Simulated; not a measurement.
All numbers below come from DFT PBE, scalar-relativistic, plane waves, PAW. All cells share a 420 eV cutoff and Γ-centred k meshes spaced at most about 0.3 Å⁻¹ (about 0.25 or finer for metals, 2π included). No spin polarisation.

These are static total energies at zero pressure.

Two forms of Si4Ge2Ir were relaxed alike.

A.

```yaml
crystal:
  lattice:
    - [3.92729, 0.00000, 0.00000]
    - [-1.96365, 3.40114, 0.00000]
    - [0.00000, 0.00000, 10.68790]
  atoms:
    - { symbol: Si, position: [0.33333, 0.66667, 0.73775] }
    - { symbol: Si, position: [0.33333, 0.66667, 0.27737] }
    - { symbol: Si, position: [0.00000, 0.00000, 0.51451] }
    - { symbol: Si, position: [0.00000, 0.00000, 0.96526] }
    - { symbol: Ge, position: [0.66667, 0.33333, 0.38679] }
    - { symbol: Ge, position: [0.33333, 0.66667, 0.05128] }
    - { symbol: Ir, position: [0.00000, 0.00000, 0.73503] }
```

B.

```yaml
crystal:
  lattice:
    - [4.13691, 0.00000, 0.00000]
    - [0.00000, 4.13691, 0.00000]
    - [0.00000, 0.00000, 8.10643]
  atoms:
    - { symbol: Si, position: [0.00000, 0.50000, 0.82820] }
    - { symbol: Si, position: [0.50000, 0.00000, 0.82820] }
    - { symbol: Si, position: [0.00000, 0.50000, 0.17180] }
    - { symbol: Si, position: [0.50000, 0.00000, 0.17180] }
    - { symbol: Ge, position: [0.00000, 0.00000, 0.65174] }
    - { symbol: Ge, position: [0.00000, 0.00000, 0.34826] }
    - { symbol: Ir, position: [0.50000, 0.50000, 0.00000] }
```

Question: Which form is favoured at zero pressure, and by what margin per atom?

Answer: B is lower, by 130 meV/atom. A has space group P3m1 (No. 156), 20.4 Å³/atom and no gap on its mesh; B has space group P4/mmm (No. 123), 19.8 Å³/atom and no gap. Counting Ir or Si atoms around Ge (for each partner element, those within 1.25 times its shortest distance or 1.15 times the sum of covalent radii, where it is the nearest in units of that sum or under 1.3; a slash parts the counts of unlike sites), A has Ge 4/6 and B has Ge 4. B holds Ge–Ge pairs (shortest 2.46 Å); in A the shortest Ge–Ge distance is 3.93 Å. Both come from invented guesses.

These runs have no spin–orbit coupling, which can matter for Ir. Cells relaxed within their symmetry can be saddle points.
